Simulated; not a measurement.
Energy ranking of Al2RuCN2 structures

Method: DFT PBE, scalar-relativistic, plane waves, PAW. All cells share a 420 eV cutoff and Γ-centred k meshes spaced at most about 0.3 Å⁻¹ (about 0.25 or finer for metals, 2π included). Spin is collinear in cells that carry moments; the others ran without spin or lost their moments.

The zero of energy is the elements' standard structures at the same level (N₂ as a molecule); no fitted shifts are applied.

All energies are static (0 K, no zero-point motion). Larger cells and other orderings weren't all tried, so the list isn't exhaustive. Weakly bound directions are ill-defined at this level, which has no dispersion term (P-4m2), and this can change margins and order among such cells. The reference form of C is held partly by dispersion forces, which this level lacks. Another magnetic order may lie lower.

Invented guesses were relaxed alike, and ends that match in structure, energy and magnetic state were merged. ΔE counts from the first row. Coordination counts C or N atoms around Al and Ru (for each partner element, those within 1.25 times its shortest distance or 1.15 times the sum of covalent radii, where it is the nearest in units of that sum or under 1.3; a plus sign parts groups by distance over the sum of covalent radii; the shortest distance is added where it exceeds 1.18 times the sum of covalent radii). The ends were matched against large subsets of the Crystallography Open Database and the Materials Project, so a missing match doesn't prove that a structure is unreported.

| # | reached from | type and space group | atoms | Å³/atom | coordination | ΔE (meV/atom) | gap on mesh (eV) | moments | in databases |
| --- | --- | --- | --- | --- | --- | --- | --- | --- | --- |
| 1 | Zr2SiTe2As type (P-4m2) | P-4m2 (No. 115) | 6 | 11.8 | Al 5, Ru 4 | 0 | 0.00 | none | no match |
| 2 | LaNi2B2C type (I4/mmm) | I4/mmm (No. 139) | 6 | 11.3 | Al 4, Ru 6 | 523 | 0.00 | parallel, 0.5 μB | no match |
| 3 | YCr2Si2C type (P4/mmm) | P4/mmm (No. 123) | 6 | 11.1 | Al 6, Ru 2 | 824 | 0.00 | none | no match |
| 4 | Sr2CoSeO2 type (P4/mmm) | P4/mmm (No. 123) | 6 | 10.0 | Al 4, Ru 2 from 2.8 Å | 1223 | 0.00 | none | no match |
| 5 | Sr2CoSeO2 type (P4/mmm) | P4/mmm (No. 123) | 6 | 11.9 | Al 4 from 2.3 Å, Ru 4+2 | 1235 | 0.00 | none | no match |

The lowest: Space group P-4m2 (No. 115), tetragonal, a = 2.803 Å, c = 8.980 Å. Al has 5 N at 1.98–2.09 Å; Ru is surrounded by 4 C at 1.98 Å; around C lie 4 Ru at 1.98 Å; around N lie 5 Al at 1.98–2.09 Å. Its energy over the elements is −0.20 eV/atom. It lies below the elements, which doesn't yet make it stable against other compounds or structures. An observed structure of this formula, if there is one, may be missing.

Space group P-4m2 (No. 115). a = 2.803 Å, b = 2.803 Å, c = 8.980 Å, α = 90.00°, β = 90.00°, γ = 90.00°
| atom | site | symmetry | x | y | z |
| --- | --- | --- | --- | --- | --- |
| Al | 2g | 2mm. | 0.5000 | 0.0000 | 0.6133 |
| Ru | 1b | -4m2 | 0.5000 | 0.5000 | 0.0000 |
| C | 1a | -4m2 | 0.0000 | 0.0000 | 0.0000 |
| N | 2g | 2mm. | 0.5000 | 0.0000 | 0.3809 |

The second: Space group I4/mmm (No. 139), tetragonal, a = 3.500 Å, c = 11.057 Å. Around Al lie 4 N at 1.85 Å; around Ru lie 2 N at 2.17 Å and 4 C at 2.47 Å; around C lie 4 Ru at 2.47 Å; around N lie 4 Al at 1.85 Å and 1 Ru at 2.17 Å. Counting C or N atoms around Al and Ru, the first has Al 5, Ru 4 and the second has Al 4, Ru 6. Cells relaxed within their symmetry can be saddle points.

```xyz
6
Lattice="-1.7498 1.7498 5.5284 1.7498 -1.7498 5.5284 1.7498 1.7498 -5.5284" Properties=species:S:1:pos:R:3 pbc="T T T"
Al    0.0000    1.7498    2.7642
Al    1.7498    0.0000    2.7642
Ru    0.0000    0.0000    5.5284
C     0.0000    0.0000    0.0000
N     0.0000    0.0000    3.3632
N     0.0000    0.0000    7.6936
```

Some candidate types were left out of the draw beforehand, so a known form may be missing.
